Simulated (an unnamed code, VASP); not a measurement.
## One calculation of MgSe, two programs

```
Mg Se
1.0
     3.44798    0.00000    0.00000
     0.00000    3.44798    0.00000
     0.00000    0.00000    3.44798
Mg Se
1 1
Direct
  0.00000 0.00000 0.00000
  0.50000 0.50000 0.50000
```

Change from the starting cell: species swapped into the VIr type (Cmmm, No. 65).

Alike in both runs: functional PBE; k mesh 16 × 16 × 16; occupations gaussian, width 0.1 eV; no spin polarisation.

The unnamed code relaxed the structure, and its values are those at the end. VASP's run is a single point on that final structure, the one shown.

|  | VASP | unnamed code |
| --- | --- | --- |
| version | VASP 6.6.1 | unnamed code |
| potentials or method | VASP PAW PBE potentials, release 64 (Mg, Se) | scalar-relativistic, plane waves, PAW |
| plane-wave cutoff (eV) | 520 | 420 |
| valence electrons in the cell | 8 | 26 |

```tsv
	VASP	unnamed code	unnamed code less VASP
gap on the k mesh at the Fermi level (eV)	none	none	-
pressure (GPa)	-0.1	0.0	+0.14
```

A gap of «none» marks a metal or a gap that the smearing closes. The two sets of potentials don't hold the same shells in valence.

Cost of the runs:

- unnamed code: 16 s of wall time on 1 thread of an Intel Xeon 6975P-C (Granite Rapids), started by `dft run input.yaml --threads 1 --pin off --max-ram 2048MiB --backend cpu --events-out ev --progress --plain --runs-dir out`.

Each run was timed once on a shared host, so it is rough. The unnamed code's time covers its whole relaxation, of 4 steps. The unnamed code was a development build.
